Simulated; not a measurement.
## Relaxing palladium (A15)

Level of theory: DFT, revPBE, plane waves (420 eV) with PAW, scalar-relativistic. (PAW data from PBE, frozen cores regenerated.)

k-point mesh 5×5×5, Fermi-Dirac smearing 0.1 eV, no spin polarisation. Cell and atoms relax.

Starting structure:

```cif
data_structure
_symmetry_space_group_name_H-M 'P 1'
_symmetry_Int_Tables_number 1
_cell_length_a 4.9008
_cell_length_b 4.9008
_cell_length_c 4.9008
_cell_angle_alpha 90.000
_cell_angle_beta 90.000
_cell_angle_gamma 90.000
_cell_volume 117.71
loop_
_atom_site_label
_atom_site_type_symbol
_atom_site_fract_x
_atom_site_fract_y
_atom_site_fract_z
_atom_site_occupancy
Pd1 Pd 0.00000 0.00000 0.00000 1
Pd2 Pd 0.50000 0.50000 0.50000 1
Pd3 Pd 0.25000 0.00000 0.50000 1
Pd4 Pd 0.75000 0.00000 0.50000 1
Pd5 Pd 0.50000 0.25000 0.00000 1
Pd6 Pd 0.50000 0.75000 0.00000 1
Pd7 Pd 0.00000 0.50000 0.25000 1
Pd8 Pd 0.00000 0.50000 0.75000 1
```

Q: What cell does the relaxation end in?

A: Pm-3n with a = 5.052 Å; 16.12 Å³ per atom against 14.71 at the start (9.6 %).

Q: How much energy does the relaxation gain?

A: 66.7 meV per atom.

Path of the relaxation (the plane waves are chosen anew near the end, which can shift the energy a little):

```json
{"step": "0", "E − E(final) (meV/atom)": "66.72", "V (Å³/atom)": "14.714", "P (GPa)": "16.75", "max force (eV/Å)": "0.000"}
{"step": "1", "E − E(final) (meV/atom)": "21.13", "V (Å³/atom)": "17.033", "P (GPa)": "-6.75", "max force (eV/Å)": "0.000"}
{"step": "2", "E − E(final) (meV/atom)": "1.35", "V (Å³/atom)": "16.296", "P (GPa)": "-1.44", "max force (eV/Å)": "0.000"}
{"step": "3", "E − E(final) (meV/atom)": "0.50", "V (Å³/atom)": "16.131", "P (GPa)": "-0.04", "max force (eV/Å)": "0.000"}
{"step": "4", "E − E(final) (meV/atom)": "0.01", "V (Å³/atom)": "16.131", "P (GPa)": "-0.08", "max force (eV/Å)": "0.000"}
{"step": "5", "E − E(final) (meV/atom)": "0.00", "V (Å³/atom)": "16.122", "P (GPa)": "0.00", "max force (eV/Å)": "0.000"}
{"step": "6", "E − E(final) (meV/atom)": "0.00", "V (Å³/atom)": "16.122", "P (GPa)": "0.00", "max force (eV/Å)": "0.000"}
```

The revPBE relaxation behind this (8 atoms in its input) needed 10 s (wall time) on 4 threads of Arm Neoverse V1, with a peak memory of 0.54 GiB. Command: `dft run input.yaml --threads 4 --pin off --max-ram 8192MiB --backend cpu --events-out ev --progress --plain --runs-dir out`. The host was shared, and the program was a development build.
